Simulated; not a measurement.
# A plane-wave run on ThIr2

The input, for the program (plane waves, PAW):

```yaml
crystal:
  lattice:
    - [0.0, 3.847882, 3.847882]
    - [3.847882, 0.0, 3.847882]
    - [3.847882, 3.847882, 0.0]
  atoms:
    - { symbol: Th, position: [0.0, 0.0, 0.0] }
    - { symbol: Th, position: [0.25, 0.25, 0.25] }
    - { symbol: Ir, position: [0.625, 0.625, 0.625] }
    - { symbol: Ir, position: [0.125, 0.625, 0.625] }
    - { symbol: Ir, position: [0.625, 0.625, 0.125] }
    - { symbol: Ir, position: [0.625, 0.125, 0.625] }
  symmetry: { tolerance: 0.0003 }
kpoints:
  mp_grid: { grid: [6, 6, 6], shift: [0, 0, 0] }
  band_path:
    path:
      - [0.0, 0.0, 0.0]
      - [0.5, 0.0, 0.5]
      - [0.625, 0.25, 0.625]
      - [0.375, 0.375, 0.75]
      - [0.0, 0.0, 0.0]
      - [0.5, 0.5, 0.5]
      - [0.5, 0.25, 0.75]
      - [0.5, 0.0, 0.5]
    npoints: 8
magnetization:
  spin_polarized: false
scf:
  occupations: { method: cold, width: 0.011 }
  lower_state_search: "off"
  max_iter: 200
hamiltonian:
  pseudopotentials: { kind: paw }
  xc: pbe
basis:
  ecutwfc: 420
  fft_grid_basis: typed
output:
  forces: true
  stress: true
  eigenvalues: true
  bader: true
  populations: true
  elf: true
  write_potential: true
  volumetric_format: npy
  dos:
    e_range: [-12, 8]
    de: 0.05
    projected: { site_lists: { Ir: [Ir], Th: [Th] } }
checkpoint:
  read: saved_state
```

The run starts from an earlier solution of this cell. 

Parts of the output:

```
SCF iter   1: F=—  Δρ=2.27e-3  dr2=4.14e-3
SCF iter   2: F=—  S|Δr|=    0.00e0  Δρ=1.16e-3  dr2=9.01e-4
SCF iter   3: F=—  S|Δr|=    0.00e0  Δρ=1.76e-4  dr2=2.89e-5
SCF iter   4: F=—  S|Δr|=    0.00e0  Δρ=3.52e-5  dr2=6.72e-7
SCF iter   5: F=-74213.3998 eV  S|Δr|=    0.00e0  Δρ=4.93e-6  dr2=3.53e-8
Free energy (F): -74213.3998 eV
Harris-Foulkes:  -74213.3998 eV  (|F-HF|=1.65e-8)
Internal energy: -74213.3996 eV  (E = F + TS)
E sigma→0 (E₀):  -74213.3997 eV
Entropy (-TS):   -0.0003 eV (-0.042 meV/atom)
Fermi energy:    21.4566 eV
--- Per-component energies (eV) ---
  E_band       = -435.5671
  E_kinetic    = 2948.2755
  E_local      = -6751.0674  (includes V_loc(G=0)·N_el)
  E_nonlocal   = 612.2056
  E_hartree    = 2668.5191
  E_xc         = -1851.9906
  E_vxc        = -1558.8310  (∫ρ·V_xc dr)
  E_paw        = -60993.0175  (= ΣΔE_a)
  E_vpaw       = -1023.2012  (= ΣTr[D̂ρ^β])
  E_aug_tail   = 0.0002  (compensation charges beyond the density's cutoff)
  E_ewald      = -10846.3245
  E_smearing   = -0.0003  (= −TS)
--- Stress (GPa, compression-positive) ---
        1.0598       0.0000       0.0000
        0.0000       1.0598       0.0000
        0.0000       0.0000       1.0598
  P = ⅓ Tr σ = 1.0598 GPa (10.598 kbar)
--- Löwdin populations: 6 sites ---
  site symbol       q [e]
     0     Th     12.2905
     1     Th     12.2905
     2     Ir     16.6903
     3     Ir     16.6903
     4     Ir     16.6903
     5     Ir     16.6903
  spilling = 0.0071 (of n_electrons = 92.0000)
```

Origin: a known structure type with other elements, at an estimated volume, so it need not be a known compound. Caveats: many states at the Fermi level without spin polarisation, so a magnetic state may lie lower.

Timing: the run behind this (6 atoms in its input) needed 55 s on one thread (processor not recorded). The program was a development build.
